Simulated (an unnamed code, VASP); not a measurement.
## One calculation of Fe, two programs

The input INCAR:

```
SYSTEM = Fe
  PREC = Accurate
  ENCUT = 600
  EDIFF = 1E-6
  ISMEAR = -1
  SIGMA = 0.1
  LREAL = .FALSE.
  LASPH = .TRUE.
  NELM = 60
  ALGO = Normal
  ISIF = 3
  LWAVE = .FALSE.
  LCHARG = .FALSE.
  GGA = PE
  IBRION = 2
  NSW = 60
  EDIFFG = -0.005
```

KPOINTS

```
Automatic mesh
0
G
  21 21 21
  0 0 0
```

POSCAR

```
Fe
1.0
   -1.4163059443      1.4163059443      1.4163059443
    1.4163059443     -1.4163059443      1.4163059443
    1.4163059443      1.4163059443     -1.4163059443
Fe
1
Direct
    0.0000000000      0.0000000000      0.0000000000
```

Input for the unnamed code:

```yaml
crystal:
  lattice:
    - [-1.4163059443, 1.4163059443, 1.4163059443]
    - [1.4163059443, -1.4163059443, 1.4163059443]
    - [1.4163059443, 1.4163059443, -1.4163059443]
  atoms:
    - { symbol: Fe, position: [0.0, 0.0, 0.0] }
kpoints:
  mp_grid: { grid: [21, 21, 21] }
scf:
  occupations: { method: fermi_dirac, width: 0.1 }
hamiltonian:
  xc: pbe
  pseudopotentials: { kind: paw }
output:
  forces: true
  stress: true
relax:
  f_tol: 0.005
  max_steps: 40
  cell: {}
```

Alike in both runs: task relaxation of cell and atoms; functional PBE; k mesh 21 × 21 × 21; occupations fermi-dirac, width 0.1 eV; no spin polarisation.

|  | VASP | unnamed code |
| --- | --- | --- |
| version | VASP 6.6.1 | unnamed code |
| potentials or method | VASP PAW PBE potentials, release 64 (Fe) | PAW with the unnamed code's default frozen-core files, scalar-relativistic |
| plane-wave cutoff (eV) | 600 | 420 |
| valence electrons in the cell | 8 | 16 |

|  | VASP | unnamed code | unnamed code less VASP |
| --- | --- | --- | --- |
| relaxed volume (Å³/atom) | 10.51 | 10.53 | +0.027 |
| relaxed cell length with the largest relative difference (Å) | 2.390 | 2.392 | +0.0020 |
| energy change over the relaxation (meV/atom) | -49 | -47 | +2.5 |

The two sets of potentials don't hold the same shells in valence.

Caveats: the run has no spin polarisation. Spin polarisation is off, so any magnetic state and its effect on volume and gap are missing.

Run times:

|  | unnamed code | VASP |
| --- | --- | --- |
| wall time | 9.9 s | not given |
| run on | 1 thread | 1 core |
| processor | Arm Neoverse V2 | Intel Xeon Platinum 8375C (Ice Lake) |
| launch command | `dft run input.yaml --threads 1 --pin off --max-ram 2048MiB --backend cpu --events-out ev --progress --plain --runs-dir out` | `mpirun -np 1 vasp_std > vasp.out` |

Each time is that of a single run on a host shared with other jobs, which can slow it. The unnamed code's time covers its whole relaxation, of 5 steps. The unnamed code was a development build. These times show the scale of the cost.
